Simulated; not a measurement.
# BaAg2Se2 (element-swapped structure): how the settings move a single-point run

How sensitive is a single-point run of BaAg2Se2 (element-swapped structure) to its settings? A reference run comes first, then four runs with altered input.

Computed with an electronic-structure code (reference: DFT PBEsol, plane waves, PAW, scalar-relativistic, no spin polarisation, unless a step's input says otherwise).

**1. Starting point**

It takes space group P-3m1 (No. 164, trigonal). The conventional cell has a = 4.485 Å, b = 4.485 Å, c = 7.356 Å, α = 90.00°, β = 90.00°, γ = 120.00°. Ba (site symmetry -3m) is surrounded by 6 Se at 3.19 Å. Ag (site symmetry 3m) is surrounded by 4 Se at 2.72 to 2.75 Å. Around Se (site symmetry 3m) lie 4 Ag at 2.72 to 2.75 Å and 3 Ba at 3.19 Å.

Coordinates:

```
CELL_PARAMETERS angstrom
4.48469 0.00000 0.00000
-2.24235 3.88386 0.00000
0.00000 0.00000 7.35588
ATOMIC_POSITIONS crystal
Ba 0.00000 0.00000 0.00000
Ag 0.33330 0.66670 0.62250
Ag 0.66670 0.33330 0.37750
Se 0.33330 0.66670 0.25290
Se 0.66670 0.33330 0.74710
```

**2. The reference run**

Contents of input.yaml:

```yaml
crystal:
  lattice:
    - [4.484693, 0.0, 0.0]
    - [-2.242346, 3.883861, 0.0]
    - [0.0, 0.0, 7.355878]
  atoms:
    - { symbol: Ba, position: [0.0, 0.0, 0.0] }
    - { symbol: Ag, position: [0.3333, 0.6667, 0.6225] }
    - { symbol: Ag, position: [0.6667, 0.3333, 0.3775] }
    - { symbol: Se, position: [0.3333, 0.6667, 0.2529] }
    - { symbol: Se, position: [0.6667, 0.3333, 0.7471] }
  symmetry: { tolerance: 0.0003 }
kpoints:
  mp_grid: { grid: [5, 5, 3], shift: [0, 0, 0] }
magnetization:
  spin_polarized: false
scf:
  occupations: { method: fermi_dirac }
hamiltonian:
  pseudopotentials: { kind: paw }
  xc: pbesol
basis:
  ecutwfc: 420
output:
  forces: true
  stress: true
  eigenvalues: true
  write_density: true
  write_potential: true
  elf: true
  volumetric_format: npy
```

The run is started by

```
$ dft run input.yaml --threads 1 --pin off --max-ram 2560MiB --backend cpu --events-out ev --progress --plain --runs-dir out
```

What it wrote, shortened:

```text
Warning: the atoms were moved onto the symmetric positions of the space group found under crystal.symmetry.tolerance 3.0e-4 (fractional; no operation is sought that the atoms, as they stand in a round, miss by more than twice it, and no atom is moved by as much as it), and the run uses [...]
Warning: RAYON_NUM_THREADS=1 ignored (pool sized by the plan → 1); use --threads N
[...]
Pseudopotentials: kind: paw
Pseudopotential: Ba, paw, valence charge 10, recommended cutoff 420 eV (normal), Ba.paw
Pseudopotential: Ag, paw, valence charge 19, recommended cutoff 420 eV (normal), Ag.paw
Pseudopotential: Se, paw, valence charge 16, recommended cutoff 420 eV (normal), Se.paw
Functional definition: PBEsol
[...]
Crystal: 5 atoms, lattice volume = 128.124 Å³
Basis set: ecut = 420 eV, 2539 PW (Γ), exchange–correlation on 60×60×100 points (8 copies of the dense FFT grid, shifted against one another)
Bands: 48, of which v1, the nominal top of the filled ones, is band 40 counted from 1 (39 counted from 0)
Symmetry: 12 space group operations
Space group: P-3m1 (ITA 164), of the structure as read, at distance tolerance 1.5e-3 Å
k-points: 12 of 75
[...]
SCF iter   1: F=—  HF=-31759.867861 eV  |F-HF|=—  |Δ(HF+E_count)|=         —  Δρ=4.89e-3  dr2=3.62e-2  ethr=1.77e-3  ⟨swp⟩=9.1  Hψ=2488  notcnv=0
[...]
SCF iter   8: F=-31759.857458 eV  HF=-31759.857458 eV  |F-HF|=1.15e-9  |Δ(HF+E_count)|=   3.48e-7  Δρ=4.21e-6  dr2=5.17e-8  ethr=1.25e-10  ⟨swp⟩=14.6  Hψ=4698  notcnv=0
[...]
SCF converged after 8 iterations
Free energy (F): -31759.857458 eV
[...]
E sigma→0 (E₀):  -31759.856318 eV
Entropy (-TS):   -0.002281 eV (-0.456 meV/atom)
Fermi energy:    10.293543 eV
[...]
--- Forces (eV/Å), atoms counted from 1 ---
  atom   1  Ba     0.00000000     0.00000000     0.00000000
  atom   2  Ag    -0.00000000    -0.00000000     0.02440982
  atom   3  Ag     0.00000000     0.00000000    -0.02440982
  atom   4  Se    -0.00000000    -0.00000000     0.23408038
  atom   5  Se     0.00000000     0.00000000    -0.23408038
[...]
--- Stress (GPa, compression-positive) ---
       -0.626906      -0.000000      -0.000000
       -0.000000      -0.626906      -0.000000
       -0.000000      -0.000000      -0.688284
  P = ⅓ Tr σ = -0.6474 GPa (-6.474 kbar)
--- Band table (eV; the first three rows and the last of 12) ---
[...]
```

Run time: 5.2 s. Hardware: 1 thread of Intel Xeon Platinum 8488C (Sapphire Rapids), shared host; peak memory 0.48 GiB.

**3. Changing settings: mp_grid.grid [2, 2, 2], mp_grid.shift [0.5, 0.5, 0.5]**

Changes to input.yaml since step 2:

```diff
@@ -13,3 +13,3 @@
 kpoints:
-  mp_grid: { grid: [5, 5, 3], shift: [0, 0, 0] }
+  mp_grid: { grid: [2, 2, 2], shift: [0.5, 0.5, 0.5] }
 magnetization:
@@ -27,5 +27 @@
   eigenvalues: true
-  write_density: true
-  write_potential: true
-  elf: true
-  volumetric_format: npy
```

The run is started by

```
$ dft run input.yaml --threads 1 --pin off --max-ram 2560MiB --backend cpu --events-out ev --progress --plain --runs-dir out
```

What it wrote, shortened:

```text
Warning: the atoms were moved onto the symmetric positions of the space group found under crystal.symmetry.tolerance 3.0e-4 (fractional; no operation is sought that the atoms, as they stand in a round, miss by more than twice it, and no atom is moved by as much as it), and the run uses [...]
Warning: crystal.symmetry: narrowed to the stabiliser of the k-point mesh — unitary ops 12 → 4; excluded 8 operations that carry a point of the 2×2×2 mesh (shift [0.5, 0.5, 0.5]) off the mesh (the run samples exactly the mesh kpoints.mp_grid names, as under crystal.symmetry.detect: false, [...]
Warning: RAYON_NUM_THREADS=1 ignored (pool sized by the plan → 1); use --threads N
[...]
[... 5 set-up lines as earlier in the session ...]
[...]
Crystal: 5 atoms, lattice volume = 128.124 Å³
Basis set: ecut = 420 eV, 2539 PW (Γ), exchange–correlation on 60×60×100 points (8 copies of the dense FFT grid, shifted against one another)
Bands: 48, of which v1, the nominal top of the filled ones, is band 40 counted from 1 (39 counted from 0)
Symmetry: 4 space group operations
k-points: 3 of 8
[...]
SCF iter   1: F=—  HF=-31759.963902 eV  |F-HF|=—  |Δ(HF+E_count)|=         —  Δρ=5.88e-3  dr2=5.77e-2  ethr=1.77e-3  ⟨swp⟩=8.0  Hψ=597  notcnv=0
[...]
SCF iter   8: F=-31759.949204 eV  HF=-31759.949204 eV  |F-HF|=2.73e-8  |Δ(HF+E_count)|=   2.80e-7  Δρ=4.59e-6  dr2=5.44e-8  ethr=1.25e-10  ⟨swp⟩=6.7  Hψ=622  notcnv=0
[...]
SCF converged after 8 iterations
Free energy (F): -31759.949204 eV
[...]
E sigma→0 (E₀):  -31759.949187 eV
Entropy (-TS):   -0.000034 eV (-0.007 meV/atom)
Fermi energy:    10.740803 eV
[...]
--- Forces (eV/Å), atoms counted from 1 ---
  atom   1  Ba    -0.00000000     0.00000000     0.00000000
  atom   2  Ag     0.14388142    -0.08306999     0.10784799
  atom   3  Ag    -0.14388142     0.08306999    -0.10784799
  atom   4  Se     0.25089140    -0.14485224     0.39055238
  atom   5  Se    -0.25089140     0.14485224    -0.39055238
[...]
--- Stress (GPa, compression-positive) ---
       -0.733076       0.271299       0.141166
        0.271299      -0.419807      -0.081502
        0.141167      -0.081503      -0.402150
  P = ⅓ Tr σ = -0.5183 GPa (-5.183 kbar)
--- Band table (eV) ---
[...]
```

Run time: 2.5 s. Hardware: 1 thread of Intel Xeon Platinum 8488C (Sapphire Rapids), shared host; peak memory 0.41 GiB.

Changing the k-point mesh moves the energy by -18.3 meV/atom, and the gap on the mesh goes from 0.59 to 2.12 eV and the largest force goes from 0.23 to 0.49 eV/Å. The energy is not variational in the mesh, so the sign tells nothing. A gap read on a mesh depends on which points the mesh holds, and a coarse mesh shifts the density too. The variant is not converged in its settings.

**4. Changing settings: mp_grid.grid [2, 2, 2]**

Changes to input.yaml since step 2:

```diff
@@ -13,3 +13,3 @@
 kpoints:
-  mp_grid: { grid: [5, 5, 3], shift: [0, 0, 0] }
+  mp_grid: { grid: [2, 2, 2], shift: [0, 0, 0] }
 magnetization:
@@ -27,5 +27 @@
   eigenvalues: true
-  write_density: true
-  write_potential: true
-  elf: true
-  volumetric_format: npy
```

The run is started by

```
$ dft run input.yaml --threads 1 --pin off --max-ram 2560MiB --backend cpu --events-out ev --progress --plain --runs-dir out
```

What it wrote, shortened:

```text
Warning: the atoms were moved onto the symmetric positions of the space group found under crystal.symmetry.tolerance 3.0e-4 (fractional; no operation is sought that the atoms, as they stand in a round, miss by more than twice it, and no atom is moved by as much as it), and the run uses [...]
Warning: RAYON_NUM_THREADS=1 ignored (pool sized by the plan → 1); use --threads N
[...]
[... 5 set-up lines as earlier in the session ...]
[...]
Crystal: 5 atoms, lattice volume = 128.124 Å³
Basis set: ecut = 420 eV, 2539 PW (Γ), exchange–correlation on 60×60×100 points (8 copies of the dense FFT grid, shifted against one another)
Bands: 48, of which v1, the nominal top of the filled ones, is band 40 counted from 1 (39 counted from 0)
[... 2 set-up lines as earlier in the session ...]
k-points: 4 of 8
[...]
SCF iter   1: F=—  HF=-31759.422576 eV  |F-HF|=—  |Δ(HF+E_count)|=         —  Δρ=6.28e-3  dr2=6.41e-2  ethr=1.77e-3  ⟨swp⟩=8.8  Hψ=799  notcnv=0
[...]
SCF iter   8: F=-31759.404749 eV  HF=-31759.404749 eV  |F-HF|=1.13e-8  |Δ(HF+E_count)|=   1.13e-8  Δρ=2.89e-6  dr2=1.53e-8  ethr=1.25e-10  ⟨swp⟩=7.2  Hψ=849  notcnv=0
[...]
SCF converged after 8 iterations
Free energy (F): -31759.404749 eV
[...]
E sigma→0 (E₀):  -31759.395969 eV
Entropy (-TS):   -0.017559 eV (-3.512 meV/atom)
Fermi energy:    10.307644 eV
[...]
--- Forces (eV/Å), atoms counted from 1 ---
  atom   1  Ba    -0.00000000    -0.00000000     0.00000000
  atom   2  Ag     0.00000000     0.00000000    -0.25419040
  atom   3  Ag    -0.00000000    -0.00000000     0.25419040
  atom   4  Se    -0.00000000     0.00000000    -0.32510363
  atom   5  Se     0.00000000    -0.00000000     0.32510363
[...]
--- Stress (GPa, compression-positive) ---
       -0.402806      -0.000000      -0.000000
       -0.000000      -0.402806      -0.000000
       -0.000000      -0.000000      -1.292029
  P = ⅓ Tr σ = -0.6992 GPa (-6.992 kbar)
--- Band table (eV) ---
[...]
```

Wall time 2.7 s (1 thread of Intel Xeon Platinum 8488C (Sapphire Rapids), shared host); peak memory 0.43 GiB.

Changing the k-point mesh moves the energy by +90.5 meV/atom, and the gap on the mesh goes from 0.59 to 0.55 eV and the largest force goes from 0.23 to 0.33 eV/Å. The energy is not variational in the mesh, so the sign tells nothing. A gap read on a mesh depends on which points the mesh holds, and a coarse mesh shifts the density too. The variant is not converged in its settings.

**5. Variant: mp_grid.grid [4, 4, 2], lower_state_search standard**

Changes to input.yaml since step 2:

```diff
@@ -13,3 +13,3 @@
 kpoints:
-  mp_grid: { grid: [5, 5, 3], shift: [0, 0, 0] }
+  mp_grid: { grid: [4, 4, 2], shift: [0, 0, 0] }
 magnetization:
@@ -18,2 +18,3 @@
   occupations: { method: fermi_dirac }
+  lower_state_search: standard
 hamiltonian:
@@ -27,5 +28 @@
   eigenvalues: true
-  write_density: true
-  write_potential: true
-  elf: true
-  volumetric_format: npy
```

The run is started by

```
$ dft run input.yaml --threads 1 --pin off --max-ram 2560MiB --backend cpu --events-out ev --progress --plain --runs-dir out
```

What it wrote, shortened:

```text
Warning: the atoms were moved onto the symmetric positions of the space group found under crystal.symmetry.tolerance 3.0e-4 (fractional; no operation is sought that the atoms, as they stand in a round, miss by more than twice it, and no atom is moved by as much as it), and the run uses [...]
Warning: RAYON_NUM_THREADS=1 ignored (pool sized by the plan → 1); use --threads N
[...]
[... 5 set-up lines as earlier in the session ...]
[...]
Crystal: 5 atoms, lattice volume = 128.124 Å³
Basis set: ecut = 420 eV, 2539 PW (Γ), exchange–correlation on 60×60×100 points (8 copies of the dense FFT grid, shifted against one another)
Bands: 48, of which v1, the nominal top of the filled ones, is band 40 counted from 1 (39 counted from 0)
[... 2 set-up lines as earlier in the session ...]
k-points: 8 of 32
[...]
SCF iter   1: F=—  HF=-31759.848046 eV  |F-HF|=—  |Δ(HF+E_count)|=         —  Δρ=4.80e-3  dr2=3.47e-2  ethr=1.77e-3  ⟨swp⟩=9.0  Hψ=1640  notcnv=0  defer=1
[...]
SCF iter   8: F=-31759.837603 eV  HF=-31759.837603 eV  |F-HF|=3.58e-9  |Δ(HF+E_count)|=   3.08e-7  Δρ=4.47e-6  dr2=5.40e-8  ethr=1.25e-10  ⟨swp⟩=7.4  Hψ=1755  notcnv=0
[...]
SCF converged after 8 iterations
Free energy (F): -31759.837603 eV
[...]
E sigma→0 (E₀):  -31759.835539 eV
Entropy (-TS):   -0.004128 eV (-0.826 meV/atom)
Fermi energy:    10.277048 eV
[...]
--- Forces (eV/Å), atoms counted from 1 ---
  atom   1  Ba     0.00000000    -0.00000000     0.00000000
  atom   2  Ag    -0.00000000    -0.00000000     0.01388165
  atom   3  Ag    -0.00000000     0.00000000    -0.01388165
  atom   4  Se    -0.00000000    -0.00000000     0.22487893
  atom   5  Se     0.00000000     0.00000000    -0.22487893
[...]
--- Stress (GPa, compression-positive) ---
       -0.618688      -0.000000      -0.000000
       -0.000000      -0.618688      -0.000000
       -0.000000      -0.000000      -0.654998
  P = ⅓ Tr σ = -0.6308 GPa (-6.308 kbar)
--- Band table (eV; the first three rows and the last of 8) ---
[...]
```

Wall time 3.6 s (1 thread of Intel Xeon Platinum 8488C (Sapphire Rapids), shared host); peak memory 0.46 GiB.

Changing the k-point mesh and search for lower states moves the energy by +4.0 meV/atom.

**6. A further run, with the input changed**

Changes to input.yaml since step 2:

```diff
@@ -2,5 +2,5 @@
   lattice:
-    - [4.484693, 0.0, 0.0]
-    - [-2.242346, 3.883861, 0.0]
-    - [0.0, 0.0, 7.355878]
+    - [8.47484141, 0.0, 0.0]
+    - [-4.23741976, 7.3394335, 0.0]
+    - [0.0, 0.0, 13.90059465]
   atoms:
@@ -18,2 +18,3 @@
   occupations: { method: fermi_dirac }
+  max_iter: 50
 hamiltonian:
@@ -27,5 +28 @@
   eigenvalues: true
-  write_density: true
-  write_potential: true
-  elf: true
-  volumetric_format: npy
```

The run is started by

```
$ dft run input.yaml --threads 1 --pin off --max-ram 2560MiB --backend cpu --events-out ev --progress --plain --runs-dir out
```

What it wrote, shortened:

```text
Warning: the atoms were moved onto the symmetric positions of the space group found under crystal.symmetry.tolerance 3.0e-4 (fractional; no operation is sought that the atoms, as they stand in a round, miss by more than twice it, and no atom is moved by as much as it), and the run uses [...]
Warning: RAYON_NUM_THREADS=1 ignored (pool sized by the plan → 1); use --threads N
[...]
[... 5 set-up lines as earlier in the session ...]
[...]
Crystal: 5 atoms, lattice volume = 864.624 Å³
Basis set: ecut = 420 eV, 16841 PW (Γ), exchange–correlation on 120×120×192 points (8 copies of the dense FFT grid, shifted against one another)
Bands: 48, of which v1, the nominal top of the filled ones, is band 40 counted from 1 (39 counted from 0)
[... 1 set-up line as earlier in the session ...]
Space group: P-3m1 (ITA 164), of the structure as read, at distance tolerance 2.9e-3 Å
k-points: 12 of 75
[...]
SCF iter   1: F=—  HF=-31749.501899 eV  |F-HF|=—  |Δ(HF+E_count)|=         —  Δρ=2.43e-2  dr2=2.79e1  ethr=1.77e-3  ⟨swp⟩=9.3  Hψ=2387  notcnv=0
[...]
SCF iter  21: F=-31743.154883 eV  HF=-31743.154883 eV  |F-HF|=8.32e-9  |Δ(HF+E_count)|=   8.43e-9  Δρ=6.32e-7  dr2=1.16e-8  ethr=1.25e-10  ⟨swp⟩=20.1  Hψ=3612  notcnv=0
[...]
SCF converged after 21 iterations
Free energy (F): -31743.154883 eV
[...]
E sigma→0 (E₀):  -31742.857766 eV
Entropy (-TS):   -0.594233 eV (-118.847 meV/atom)
Fermi energy:    -1.912232 eV
[...]
--- Forces (eV/Å), atoms counted from 1 ---
  atom   1  Ba     0.00000000     0.00000000     0.00000000
  atom   2  Ag     0.00000000    -0.00000000    -0.01022021
  atom   3  Ag    -0.00000000     0.00000000     0.01022021
  atom   4  Se    -0.00000000    -0.00000000    -0.23655725
  atom   5  Se     0.00000000     0.00000000     0.23655725
[...]
--- Stress (GPa, compression-positive) ---
       -0.781921      -0.000000      -0.000000
       -0.000000      -0.781921      -0.000000
       -0.000000      -0.000000      -0.913892
  P = ⅓ Tr σ = -0.8259 GPa (-8.259 kbar)
--- Band table (eV; the first three rows and the last of 12) ---
[...]
```

Wall time 81 s (1 thread of Intel Xeon Platinum 8488C (Sapphire Rapids), shared host); peak memory 1.1 GiB.

**7. Can this result be trusted?**

The run converged and reported no error, with warnings (structure snapped to symmetry). Its log warns: «the atoms were moved onto the symmetric positions of the space group found under crystal.symmetry.tolerance 3.0e-4 (fractional; no operation is sought that the atoms ...»

A unit slip: numbers in bohr are taken as ångström. The shortest distance in the input is 5.14 Å, between atoms 3 (Ag) and 5 (Se).

The cure: divide the lengths by 1.8897.

Changing the structure moves the energy by +3.34 eV/atom, and the gap on the mesh closes (it was 0.59 eV).

**8. All runs together**

```
                                                     run     ending   energy change  pressure (GPa)  gap (eV)  force (eV/Å)  cycles   time
                                               reference  converged               0            -0.6      0.59          0.23       8  5.2 s
1: mp_grid.grid [2, 2, 2], mp_grid.shift [0.5, 0.5, 0.5]  converged  -18.3 meV/atom            -0.5      2.12          0.49       8  2.5 s
                               2: mp_grid.grid [2, 2, 2]  converged  +90.5 meV/atom            -0.7      0.55          0.33       8  2.7 s
  3: mp_grid.grid [4, 4, 2], lower_state_search standard  converged   +4.0 meV/atom            -0.6      0.59          0.22       8  3.6 s
                                            4: structure  converged   +3.34 eV/atom            -0.8      0.00          0.24      21   81 s
```

Times don't compare one to one where runs were asked for different outputs or read a saved state (see the inputs); cycles may leave out searches for a lower state.

Residual by cycle in the longest SCF loop of each run; runs are numbered as in the table. The quantity is the density residual dr2, in eV.

```
cycle  reference    run 1    run 2   run 3    run 4
    1     0.0362   0.0577   0.0641  0.0347     27.9
    3     9.5e-4  0.00114  0.00138  8.7e-4     12.1
    5     8.7e-6   7.2e-6   7.8e-6  7.9e-6      7.4
    6     2.0e-6   2.0e-6   1.6e-6  1.8e-6        6
    8     5.2e-8   5.4e-8   1.5e-8  5.4e-8     4.34
   10          -        -        -       -    0.535
   12          -        -        -       -   0.0396
   14          -        -        -       -  0.00323
   16          -        -        -       -   8.4e-5
   17          -        -        -       -   1.2e-6
   19          -        -        -       -   4.8e-7
   21          -        -        -       -   1.2e-8
```

**Reading.** Of the converged runs whose energies compare with the reference's, «mp_grid.grid [2, 2, 2]» moves the energy most (+90.5 meV/atom). Of the variants the dearest is «structure» (81 s), the cheapest «mp_grid.grid [2, 2, 2], mp_grid.shift [0.5, 0.5, 0.5]» (2.5 s), on a shared host. The gap of the reference lacks spin-orbit coupling, though the cell holds Ba.

Caveats on the reference run: the structure is made up and not relaxed.
